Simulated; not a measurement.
input.yaml

```yaml
crystal:
  lattice:
    - [-2.9187709234, 2.9217522542, 1.2457003139]
    - [2.9217522542, -2.9187709234, 1.2457003139]
    - [1.6407005192, 1.6407005192, -1.240240001]
  atoms:
    - { symbol: Mn, position: [0.0001271472, 0.9998728528, 0.0], spin: 1.369 }
    - { symbol: Mn, position: [0.7498728528, 0.2501271472, 0.5], spin: -1.369 }
hamiltonian:
  xc: revpbe
  pseudopotentials:
    kind: paw
    paw:
      Mn: "pseudopotentials/Mn.paw"
basis:
  ecutwfc: 420
  fft_grid_basis: typed
kpoints:
  mp_grid: { grid: [17, 17, 15], shift: [0, 0, 0] }
magnetization:
  spin_polarized: true
scf:
  occupations: { method: fermi_dirac, width: 0.05 }
  lower_state_search: "off"
output:
  stress: true
```

and its output:

```
Engine: dft, x86_64-unknown-linux-gnu
Pseudopotentials: kind: paw
Pseudopotential: Mn, paw, valence charge 15, recommended cutoff 420 eV (normal) 
Functional definition: revPBE
  parameter kappa = 1.245
  parameter beta = 0.06672455060314922
  exchange = pbe_x(kappa = kappa, mu = beta*pi^2/3)
  correlation = pbe_c(beta = beta)
Crystal: 2 atoms, lattice volume = 23.896 Å³
Basis set: ecut = 420 eV, 463 PW (Γ)
Bands: 21, of which v1, the nominal top of the filled ones, is band 15 counted from 1 (14 counted from 0)
Symmetry: 2 space group operations
Space group: C2 (ITA 5), of the structure as read, at distance tolerance 2.9e-5 Å
Magnetic group: BNS 15.88 (UNI 95), of the structure as read, at distance tolerance 2.9e-5 Å
k-points: 1152 of 4335 (time reversal used)
Non-local potential: Mn, projectors of the file, l = 0: 3, l = 1: 2, l = 2: 3, l = 3: 1
PAW form: soft (Blöchl's): semilocal exchange-correlation on the pseudo side does not see the compensation charge
PAW frozen core: Mn, regenerated for the run's functional, and the local potential with it (the file was generated under x = pbe(κ = 0.804, μ = 0.2195149727645171), c = pbe(β = 0.06672455060314922))
PAW one-centre angular grid: Mn, 590 points (default); XC on 64 Gauss nodes
Initial density: superposition of atomic densities (chi_scale 0.1, normalization cell)
Starting moments: Σ|m| = 2.738 μB on 2 of 2 sites
Starting magnetic order: antiferromagnet; an inversion exchanges its spin sublattices: spin-degenerate at every k-point
Initial wavefunctions: pseudopotential atomic-orbital guess
Functional: x = revpbe(κ = 1.245, μ = 0.2195149727645171), c = pbe(β = 0.06672455060314922)
SCF iter   1: F=—  HF=-7804.205610 eV  |F-HF|=—  |Δ(HF+E_count)|=         —  Δρ=5.46e-2 (↑5.46e-2 ↓5.46e-2)  dr2=1.71e0  dr2_m=1.03e-1  M=0.000 μB ∫|m|=2.293 μB  β_m=0.30  ethr=3.10e-3  ⟨swp⟩=3.5  Hψ=173779  notcnv=0
SCF iter   2: F=—  HF=-7803.893756 eV  |F-HF|=—  |Δ(HF+E_count)|=   3.12e-1  Δρ=2.26e-2 (↑2.26e-2 ↓2.26e-2)  dr2=2.82e-1  dr2_m=2.52e-2  M=0.000 μB ∫|m|=2.421 μB  β_m=1.00  ethr=3.10e-3  ⟨swp⟩=3.2  Hψ=94745  notcnv=0  defer=144
SCF iter   3: F=—  HF=-7803.874325 eV  |F-HF|=—  |Δ(HF+E_count)|=   1.94e-2  Δρ=1.22e-2 (↑1.22e-2 ↓1.22e-2)  dr2=1.49e-2  dr2_m=2.22e-2  M=-0.000 μB ∫|m|=2.595 μB  β_m=1.00  ethr=9.41e-4  ⟨swp⟩=2.0  Hψ=75705  notcnv=0  defer=144
SCF iter   4: F=—  HF=-7803.876061 eV  |F-HF|=—  |Δ(HF+E_count)|=   1.74e-3  Δρ=5.35e-3 (↑5.35e-3 ↓4.90e-3)  dr2=2.17e-4  dr2_m=5.65e-3  M=0.000 μB ∫|m|=2.691 μB  β_m=1.00  ethr=4.98e-5  ⟨swp⟩=3.0  Hψ=111706  notcnv=0  defer=144
SCF iter   5: F=—  HF=-7803.886080 eV  |F-HF|=—  |Δ(HF+E_count)|=   1.00e-2  Δρ=6.32e-3 (↑2.69e-3 ↓6.32e-3)  dr2=5.71e-3  dr2_m=3.96e-3  M=-0.002 μB ∫|m|=2.769 μB  β_m=1.00  ethr=7.23e-7  ⟨swp⟩=2.0  Hψ=85696  notcnv=0  defer=144
SCF iter   6: F=—  HF=-7803.894569 eV  |F-HF|=—  |Δ(HF+E_count)|=   8.49e-3  Δρ=4.15e-3 (↑4.15e-3 ↓3.85e-3)  dr2=1.57e-3  dr2_m=2.85e-3  M=-0.001 μB ∫|m|=2.832 μB  β_m=0.30  ethr=7.23e-7  ⟨swp⟩=2.0  Hψ=78924  notcnv=0  defer=144
Mixer restart at iter 6: flushing history
spin-set hold released at iteration 6 (site moments contracting): the magnetisation degrees of freedom join the quasi-Newton model from the next iteration; the mixer history was flushed
SCF iter   7: F=—  HF=-7803.905057 eV  |F-HF|=—  |Δ(HF+E_count)|=   1.05e-2  Δρ=5.58e-3 (↑3.90e-3 ↓5.58e-3)  dr2=1.39e-3  dr2_m=4.68e-3  M=-0.002 μB ∫|m|=2.868 μB  β_m=0.65  ethr=7.23e-7  ⟨swp⟩=2.0  Hψ=91906  notcnv=0  defer=144
SCF iter   8: F=—  HF=-7803.953947 eV  |F-HF|=—  |Δ(HF+E_count)|=   4.89e-2  Δρ=3.29e-2 (↑3.29e-2 ↓2.20e-2)  dr2=9.54e-1  dr2_m=1.02e-2  M=0.023 μB ∫|m|=2.961 μB  β_m=0.19  ethr=7.23e-7  ⟨swp⟩=3.0  Hψ=112369  notcnv=0  defer=144  recentre
SCF iter   9: F=—  HF=-7803.917213 eV  |F-HF|=—  |Δ(HF+E_count)|=   3.67e-2  Δρ=7.35e-3 (↑4.93e-3 ↓7.35e-3)  dr2=2.57e-3  dr2_m=8.00e-3  M=-0.002 μB ∫|m|=2.960 μB  β_m=0.58  ethr=7.23e-7  ⟨swp⟩=2.5  Hψ=113109  notcnv=0  defer=159
SCF iter  10: F=—  HF=-7803.924955 eV  |F-HF|=—  |Δ(HF+E_count)|=   7.74e-3  Δρ=5.84e-3 (↑4.45e-3 ↓5.84e-3)  dr2=1.71e-3  dr2_m=5.43e-3  M=-0.002 μB ∫|m|=3.098 μB  β_m=0.28  ethr=7.23e-7  ⟨swp⟩=2.5  Hψ=106417  notcnv=0  defer=153
SCF iter  11: F=—  HF=-7803.926382 eV  |F-HF|=—  |Δ(HF+E_count)|=   1.43e-3  Δρ=2.48e-3 (↑2.35e-3 ↓2.48e-3)  dr2=8.18e-5  dr2_m=1.24e-3  M=-0.001 μB ∫|m|=3.180 μB  β_m=0.75  ethr=7.23e-7  ⟨swp⟩=2.0  Hψ=84756  notcnv=0  defer=153
SCF iter  12: F=—  HF=-7803.928618 eV  |F-HF|=—  |Δ(HF+E_count)|=   2.24e-3  Δρ=1.38e-3 (↑1.24e-3 ↓1.38e-3)  dr2=3.30e-5  dr2_m=3.44e-4  M=-0.000 μB ∫|m|=3.389 μB  β_m=0.87  ethr=2.73e-7  ⟨swp⟩=2.8  Hψ=105786  notcnv=0  defer=156
SCF iter  13: F=—  HF=-7803.928913 eV  |F-HF|=—  |Δ(HF+E_count)|=   2.94e-4  Δρ=9.39e-4 (↑9.39e-4 ↓7.91e-4)  dr2=1.46e-4  dr2_m=9.58e-5  M=-0.000 μB ∫|m|=3.324 μB  β_m=0.70  ethr=1.10e-7  ⟨swp⟩=2.4  Hψ=89725  notcnv=0  defer=156
SCF iter  14: F=—  HF=-7803.928913 eV  |F-HF|=—  |Δ(HF+E_count)|=   4.76e-7  Δρ=6.17e-4 (↑6.17e-4 ↓5.34e-4)  dr2=1.99e-5  dr2_m=6.25e-5  M=-0.000 μB ∫|m|=3.334 μB  β_m=0.79  ethr=1.10e-7  ⟨swp⟩=2.6  Hψ=77432  notcnv=0  defer=156
SCF iter  15: F=—  HF=-7803.928961 eV  |F-HF|=—  |Δ(HF+E_count)|=   4.75e-5  Δρ=1.15e-4 (↑1.15e-4 ↓8.29e-5)  dr2=2.00e-6  dr2_m=1.70e-6  M=-0.000 μB ∫|m|=3.357 μB  β_m=0.80  ethr=6.65e-8  ⟨swp⟩=2.1  Hψ=72460  notcnv=0  defer=156
SCF iter  16: F=—  HF=-7803.928962 eV  |F-HF|=—  |Δ(HF+E_count)|=   1.52e-6  Δρ=1.06e-4 (↑8.20e-5 ↓1.06e-4)  dr2=1.15e-5  dr2_m=1.13e-7  M=-0.000 μB ∫|m|=3.360 μB  β_m=0.52  ethr=6.67e-9  ⟨swp⟩=2.0  Hψ=64574  notcnv=0  defer=156  recentre
SCF iter  17: F=—  HF=-7803.928962 eV  |F-HF|=—  |Δ(HF+E_count)|=   5.42e-7  Δρ=6.30e-5 (↑6.30e-5 ↓2.36e-5)  dr2=1.93e-6  dr2_m=1.66e-7  M=-0.000 μB ∫|m|=3.360 μB  β_m=0.46  ethr=6.67e-9  ⟨swp⟩=2.1  Hψ=59964  notcnv=0  defer=156
iter 18 met the thresholds in force, and the SCF goes on: an eigenvalue changes by 0.71 meV, over its tolerance of 0.50 meV (output.eigenvalues, Limitations)
SCF iter  18: F=-7803.928962 eV  HF=-7803.928962 eV  |F-HF|=1.34e-8  |Δ(HF+E_count)|=   2.83e-8  Δρ=1.12e-5 (↑1.12e-5 ↓6.37e-6)  dr2=2.58e-8  dr2_m=1.31e-8  M=-0.000 μB ∫|m|=3.361 μB  β_m=0.61  ethr=3.33e-10  ⟨swp⟩=3.0  Hψ=171886  notcnv=0
iter 19 met the thresholds in force, and the SCF goes on: an eigenvalue changes by 0.74 meV, over its tolerance of 0.50 meV (output.eigenvalues, Limitations)
SCF iter  19: F=-7803.928962 eV  HF=-7803.928962 eV  |F-HF|=1.47e-8  |Δ(HF+E_count)|=   1.57e-8  Δρ=6.56e-6 (↑3.92e-6 ↓6.56e-6)  dr2=1.86e-8  dr2_m=2.82e-9  M=-0.000 μB ∫|m|=3.361 μB  β_m=1.00  ethr=8.61e-11  ⟨swp⟩=2.3  Hψ=149911  notcnv=0
Mixer restart at iter 19: flushing history
SCF iter  20: F=-7803.928955 eV  HF=-7803.928962 eV  |F-HF|=7.10e-6  |Δ(HF+E_count)|=   3.05e-7  Δρ=7.93e-5 (↑7.26e-5 ↓7.93e-5)  dr2=7.41e-6  dr2_m=2.53e-8  M=-0.000 μB ∫|m|=3.361 μB  β_m=1.00  ethr=6.21e-11  ⟨swp⟩=2.2  Hψ=84410  notcnv=0  defer=156  κ⁻¹=1.0e0(r=1)
SCF iter  21: F=-7803.928962 eV  HF=-7803.928962 eV  |F-HF|=4.07e-8  |Δ(HF+E_count)|=   2.99e-7  Δρ=9.95e-6 (↑9.95e-6 ↓5.14e-6)  dr2=4.64e-8  dr2_m=1.81e-9  M=-0.000 μB ∫|m|=3.361 μB  ethr=6.21e-11  ⟨swp⟩=2.1  Hψ=168025  notcnv=0
SCF 1 converged in 21 iterations: F = -7803.928962 eV  dr2 = 4.64e-8
SCF converged after 21 iterations
an eigenvalue changed by more than its tolerance at an iteration that met the thresholds in force, so the SCF went on 2 times, its first undamped step at iteration 19: the last check found none over its tolerance
Magnetization: -0.0001 μB (15.0000 up, 15.0000 down)
Absolute magnetization: 3.3611 μB (∫|ρ↑−ρ↓|, with the PAW one-centre terms)
Spin contamination: 1.2159 ħ² per cell (⟨S²⟩ above its minimum at these occupations)
Per-site moments (μB) at R_I (Å): [(1.5886896610885826, 1.0102031187957403), (-1.588781675748327, 1.0102031187957403)]
Free energy (F): -7803.928962 eV
Harris-Foulkes:  -7803.928962 eV  (|F-HF|=4.07e-8)
Internal energy: -7803.902318 eV  (E = F + TS)
E sigma→0 (E₀):  -7803.915640 eV
Entropy (-TS):   -0.026644 eV (-13.322 meV/atom)
Fermi energy:    18.290895 eV
--- Per-component energies (eV) ---
  E_band       = -377.504214
  E_kinetic    = 611.232757
  E_local      = -3361.941814  (includes V_loc(G=0)·N_el)
  E_nonlocal   = 476.774982
  E_hartree    = 1389.894421
  E_xc         = -229.238277
  E_vxc        = -293.291022  (∫ρ·V_xc dr)
  E_paw        = -2602.532139  (= ΣΔE_a)
  E_vpaw       = -590.056990  (= ΣTr[D̂ρ^β])
  E_aug_tail   = -0.000019  (compensation charges beyond the density's cutoff)
  E_ewald      = -4088.021165
  E_core_change = -0.071063  (= ΣΔE_core)
  E_smearing   = -0.026644  (= −TS)
  E_closure    = 0.000000  (closes the sum)
  Σ components = -7803.928962   (vs F -7803.928962, Δ=0.00e0)
--- Stress (GPa, compression-positive) ---
       -5.443129      -0.585532      -0.067325
       -0.585532      -5.443129      -0.067325
       -0.067353      -0.067353      -5.746904
  P = ⅓ Tr σ = -5.5444 GPa (-55.444 kbar)
```

Command:

```sh
dft run input.yaml --threads 2 --pin off --max-ram 5120MiB --backend cpu --events-out ev --progress --plain --runs-dir out
```

On 2 threads of Intel(R) Xeon(R) 6975P-C (Granite Rapids) (shared host) this took about 88 s of wall time and 160 s of CPU time, with 1.3 GiB at the peak.
